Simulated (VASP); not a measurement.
# Settings for KCl: band structure

KCl, Fm-3m (no. 225), 2 atoms in the cell. LDA; PAW potentials K_sv, Cl (LDA set). VASP 6.6.1.

Wanted: band energies at the path's corners within 0.02 eV; smallest gap over path and mesh within 0.01 eV.

What the run is for: bands; Route: KPOINTS_OPT.

Band energies at the path's corners: the two highest filled and two next bands alone, counted from the valence top.

POSCAR:
```
KCl
1.0
    0.0000000000      3.1464700000      3.1464700000
    3.1464700000      0.0000000000      3.1464700000
    3.1464700000      3.1464700000      0.0000000000
K Cl
1 1
Direct
    0.0000000000      0.0000000000      0.0000000000
    0.5000000000      0.5000000000      0.5000000000
```

The series start from Plane-wave cutoff (eV): 300; k-point mesh: 5 × 5 × 5; Electronic threshold (eV): 1e-6; Precision mode (PREC): Accurate; Bands in all (NBANDS): 20. Each series keeps the choices made before it, and each single choice may use up half of a tolerance.

## Plane-wave cutoff (eV)

| Plane-wave cutoff (eV) | Band energies at the path's corners, largest deviation (eV) | Smallest gap over path and mesh (eV) | Time (s) |
|---|---|---|---|
| 210 | 0.032 | 4.742 | 14 |
| 260 | 0.012 | 4.747 | 18 |
| 300 | 0.003 | 4.746 | 35 |
| 340 | 0.001 | 4.746 | 42 |
| 420 | 0.001 | 4.745 | 57 |
| 520 (reference) | 0.000 | 4.746 | 71 |

Chosen: 300, the loosest value from which every tighter one stays within half of the tolerance.

## k-point mesh

| k-point mesh | Band energies at the path's corners, largest deviation (eV) | Smallest gap over path and mesh (eV) | Time (s) |
|---|---|---|---|
| 2 × 2 × 2 | 0.070 | 4.692 | 31 |
| 3 × 3 × 3 | 0.004 | 4.743 | 42 |
| 4 × 4 × 4 | 0.001 | 4.745 | 39 |
| 5 × 5 × 5 | 0.000 | 4.746 | 35 |
| 6 × 6 × 6 | 0.000 | 4.746 | 39 |
| 8 × 8 × 8 (reference) | 0.000 | 4.746 | 41 |

Chosen: 3 × 3 × 3.

## Electronic threshold (eV)

| Electronic threshold (eV) | Band energies at the path's corners, largest deviation (eV) | Smallest gap over path and mesh (eV) | Time (s) |
|---|---|---|---|
| 0.001 | 0.003 | 4.732 | 11 |
| 0.0001 | 0.002 | 4.732 | 15 |
| 1e-5 | 0.001 | 4.742 | 18 |
| 1e-6 | 0.000 | 4.743 | 12 |
| 1e-7 (reference) | 0.000 | 4.743 | 14 |

Chosen: 1e-5.

The chosen value ran slower here than the next tighter one.

## Precision mode (PREC)

| Precision mode (PREC) | Band energies at the path's corners, largest deviation (eV) | Smallest gap over path and mesh (eV) | Time (s) |
|---|---|---|---|
| SingleN | 0.001 | 4.742 | 7.2 |
| Normal | 0.000 | 4.742 | 8.9 |
| Accurate (reference) | 0.000 | 4.742 | 18 |

Chosen: SingleN.

## Bands in all (NBANDS)

| Bands in all (NBANDS) | Band energies at the path's corners, largest deviation (eV) | Smallest gap over path and mesh (eV) | Time (s) |
|---|---|---|---|
| 10 | 0.048 | 4.742 | 4.0 |
| 11 | 0.000 | 4.742 | 5.0 |
| 12 | 0.001 | 4.741 | 5.0 |
| 14 | 0.000 | 4.741 | 5.2 |
| 20 | 0.000 | 4.742 | 7.2 |
| 30 (reference) | 0.000 | 4.742 | 12 |

Chosen: 11.

All of these runs have EDIFF = 1e-5, as chosen above, so part of the differences may be unfinished self-consistency or another electronic state.

## All choices together

| Input | Band energies at the path's corners, largest deviation (eV) | Smallest gap over path and mesh (eV) | Time (s) |
|---|---|---|---|
| the program's defaults (naive) | 0.010 | 4.740 | 16 |
| chosen settings | 0.005 | 4.742 | 5.0 |
| reference settings throughout | 0.000 | 4.747 | 325 |

The tolerance is met.

## The input

INCAR:
```
GGA = CA
ISMEAR = 0
SIGMA = 0.03
LWAVE = F
LCHARG = F
NBANDS = 11
PREC = SingleN
LASPH = T
LREAL = F
ALGO = Normal
EDIFF = 1E-5
NELM = 120
GGA_COMPAT = F
ENCUT = 300
EFERMI = MIDGAP
```

KPOINTS:
```
Automatic mesh
0
Gamma
  3 3 3
  0 0 0
```

KPOINTS_OPT:
```
path GXWKGLUWLK,UX
5
line-mode
reciprocal
 0.0000000000  0.0000000000  0.0000000000  G
 0.5000000000  0.0000000000  0.5000000000  X

 0.5000000000  0.0000000000  0.5000000000  X
 0.5000000000  0.2500000000  0.7500000000  W

 0.5000000000  0.2500000000  0.7500000000  W
 0.3750000000  0.3750000000  0.7500000000  K

 0.3750000000  0.3750000000  0.7500000000  K
 0.0000000000  0.0000000000  0.0000000000  G

 0.0000000000  0.0000000000  0.0000000000  G
 0.5000000000  0.5000000000  0.5000000000  L

 0.5000000000  0.5000000000  0.5000000000  L
 0.6250000000  0.2500000000  0.6250000000  U

 0.6250000000  0.2500000000  0.6250000000  U
 0.5000000000  0.2500000000  0.7500000000  W

 0.5000000000  0.2500000000  0.7500000000  W
 0.5000000000  0.5000000000  0.5000000000  L

 0.5000000000  0.5000000000  0.5000000000  L
 0.3750000000  0.3750000000  0.7500000000  K

 0.6250000000  0.2500000000  0.6250000000  U
 0.5000000000  0.0000000000  0.5000000000  X
```

Commands:
```
cat potpaw_LDA.64/K_sv/POTCAR potpaw_LDA.64/Cl/POTCAR > POTCAR
mpirun -np 1 vasp_std > vasp.out
```

The naive input happens to agree within the tolerance here, in 16 s.

Limits: LDA gaps are mostly well below measured ones; 5 points a segment give these numbers, but are too few to draw the bands.

The chosen input took VASP 6.6.1 5.0 s on 1 core (Intel Xeon Platinum 8488C (Sapphire Rapids)), a shared host.

## An input that fails: mixing far too strong

VASP's message: ERROR FEXCP: supplied Exchange-correletion table is too small, maximal index : 4361.

Changes against the starting input:
```
- NELM = 120
+ NELM = 83
+ IMIX = 1
+ AMIX = 2.0
+ BMIX = 0.0001
```
